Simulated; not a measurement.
Level of theory: DFT PBE, scalar-relativistic, plane waves, PAW. Cutoff 420 eV, Γ-centred meshes of about 0.25 Å⁻¹ or finer for metals and 0.3 Å⁻¹ for insulators (2π included), Gaussian smearing. No spin polarisation.

These are static total energies at zero pressure.

Two relaxed structures of Hf₃TlS₄:

A.

```yaml
crystal:
  lattice:
    - [1.82196, 1.05191, 14.77866]
    - [-1.82196, 1.05191, 14.77866]
    - [0.00000, -2.10382, 14.77866]
  atoms:
    - { symbol: Hf, position: [0.23364, 0.23364, 0.23364] }
    - { symbol: Hf, position: [0.50000, 0.50000, 0.50000] }
    - { symbol: Hf, position: [0.76636, 0.76636, 0.76636] }
    - { symbol: Tl, position: [0.00000, 0.00000, 0.00000] }
    - { symbol: S, position: [0.86660, 0.86660, 0.86660] }
    - { symbol: S, position: [0.13340, 0.13340, 0.13340] }
    - { symbol: S, position: [0.39985, 0.39985, 0.39985] }
    - { symbol: S, position: [0.60015, 0.60015, 0.60015] }
```

B.

```yaml
crystal:
  lattice:
    - [3.21976, 0.00000, 0.00000]
    - [0.00000, 3.21976, 0.00000]
    - [0.00000, 0.00000, 14.72487]
  atoms:
    - { symbol: Hf, position: [0.50000, 0.50000, 0.27633] }
    - { symbol: Hf, position: [0.50000, 0.50000, 0.50000] }
    - { symbol: Hf, position: [0.50000, 0.50000, 0.72367] }
    - { symbol: Tl, position: [0.50000, 0.50000, 0.00000] }
    - { symbol: S, position: [0.00000, 0.00000, 0.81502] }
    - { symbol: S, position: [0.00000, 0.00000, 0.18498] }
    - { symbol: S, position: [0.00000, 0.00000, 0.39513] }
    - { symbol: S, position: [0.00000, 0.00000, 0.60487] }
```

Question: Which would you expect to be lower, and how large is the difference?

Answer: A is lower, by 99 meV/atom. A has space group R-3m (No. 166), 21.2 Å³/atom and no gap on its mesh; B has Hf and Tl ordered on caesium chloride sites, space group P4/mmm (No. 123), 19.1 Å³/atom and no gap. Counting S atoms around Hf and Tl (those within 1.25 times the shortest such distance or 1.15 times the sum of covalent radii; the shortest distance is added where it is long for a bond), A has Hf 6, Tl 6 from 3.6 Å and B has Hf 8, Tl 8 from 3.5 Å. The lower one is the more open, so pressure narrows the difference. Both come from trial cells of a structure search.

No dispersion correction is applied, so the spacing and binding between layers, chains or molecules are poorly described (R-3m), and this can change margins and order among such cells. These runs have no spin–orbit coupling, which can matter for Hf and Tl. In R-3m, P4/mmm an odd number of electrons in the primitive cell allows no gap without spin; a larger cell or a magnetic state could open one. Cells relaxed within their symmetry can be saddle points.

The 99 meV/atom preference for A probably reflects how the sulfur packs around hafnium. A consists of rock-salt-like Hf–S slabs with thallium between them, so hafnium sits in octahedra with short, strongly polar covalent bonds. The caesium chloride arrangement in B raises the coordination to 8, but it stretches the Hf–S bonds and pushes sulfide ions closer together within their planes. The extra neighbours evidently don't repay that cost, even though B also brings the hafnium atoms closer together.

With thallium taken as Tl(I) and sulfur as sulfide, hafnium is left well below its usual tetravalent state. The remaining electrons should occupy mainly Hf 5d bands, consistent with the absence of a gap in both structures. The Tl–S contacts, from 3.6 Å in A and 3.5 Å in B, are long and suggest mainly ionic, weak binding. Thallium lies on an inversion centre in both cells, which rules out an off-centre lone-pair distortion there. The comparison ranks these two structures only and doesn't establish stability against separation into binary sulfides or other phases.

Of two of the runs behind this (PBE cell relaxation; inputs of 8 atoms), the shorter took 6 min of wall time and the longer 8.4 min, on one thread of Intel Xeon Platinum 8259CL (Skylake/Cascade Lake). Launch command: `dft run input.yaml --threads 1 --pin off --max-ram 2560MiB --backend cpu --events-out ev --progress --plain --runs-dir out`. The hosts were shared with other jobs. The program was a development build.
